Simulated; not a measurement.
## O-17 NMR of the central transition in LiTaO₃ under strain

Cell: a COD entry, relaxed with PBE at fixed cell and then changed (z compressed by 2 %, ions relaxed).

```xyz
10
Lattice="2.5766 1.4876 4.5017 -2.5766 1.4876 4.5017 0.0000 -2.9753 4.5017" Properties=species:S:1:pos:R:3 pbc="T T T"
Li    0.0000    0.0000    3.8787
Li    0.0000    0.0000   10.6312
Ta    0.0000    0.0000    0.0728
Ta    0.0000    0.0000    6.8253
O    -0.6663   -1.4359    5.5056
O     1.5767    0.1410    5.5056
O    -0.9104    1.2950    5.5056
O    -1.6662   -0.1926    7.7564
O     0.6663    1.5393    7.7564
O     0.9999   -1.3467    7.7564
```

Atoms are numbered from 1 in the order listed; like atoms form one site, named after its first atom.

Method: Kohn–Sham DFT, PBE, plane waves and PAW, scalar-relativistic, 420 eV cutoff, Γ-centred 7×7×7 k-points, Fermi–Dirac smearing 0.02 eV.

O-17 has I = 5/2 and Q = -25.58 mb (Pyykkö 2018); at 11.7 T its Larmor frequency is ν₀ = 67.6 MHz. Only the quadrupole interaction is simulated: positions count from each site's isotropic chemical shift, and J coupling is left out, as are shift anisotropy and dipolar coupling, which fast spinning averages.

Q: Simulate the second-order pattern (fast magic-angle spinning, Gaussian broadening 0.01 kHz) of site O (2 Ta at 1.92–2.06 Å, 2 Li at 2.01–2.27 Å; also 2 Li at 3.30–3.33 Å).

A: The calculation gives C_Q = -1.20 MHz and η = 0.76, so ν_Q = 0.180 MHz and the centre of gravity lies at -2.26 ppm (-0.153 kHz).

```csv
offset (kHz),height
-0.3705,0
-0.3605,0
-0.3505,4
-0.3405,8
-0.3305,8
-0.3205,9
-0.3104,17
-0.3004,20
-0.2904,21
-0.2804,21
-0.2704,22
-0.2604,23
-0.2504,25
-0.2403,26
-0.2303,28
-0.2203,30
-0.2103,32
-0.2003,40
-0.1903,78
-0.1803,100
-0.1703,81
-0.1602,75
-0.1502,81
-0.1402,88
-0.1302,69
-0.1202,58
-0.1102,52
-0.1002,47
-0.0902,44
-0.0801,41
-0.0701,38
-0.0601,36
-0.0501,34
-0.0401,33
-0.0301,31
-0.0201,30
-0.0101,27
0.0000,9
0.0100,0
0.0200,0
```

Without spin–orbit coupling the gradients at and beside Ta can be off by some per cent, at some sites by more. At this changed cell the PBE pressure is 6 GPa.

The relaxation (3 steps) took 8.1 s of wall time (28 s of CPU time) and 0.61 GiB at its peak, on 4 threads of Intel Xeon 6975P-C (Granite Rapids) (x86_64; 16 cores open to the job, memory cap 8.0 GiB, no GPU), a shared host with a load of 0.4 a core.
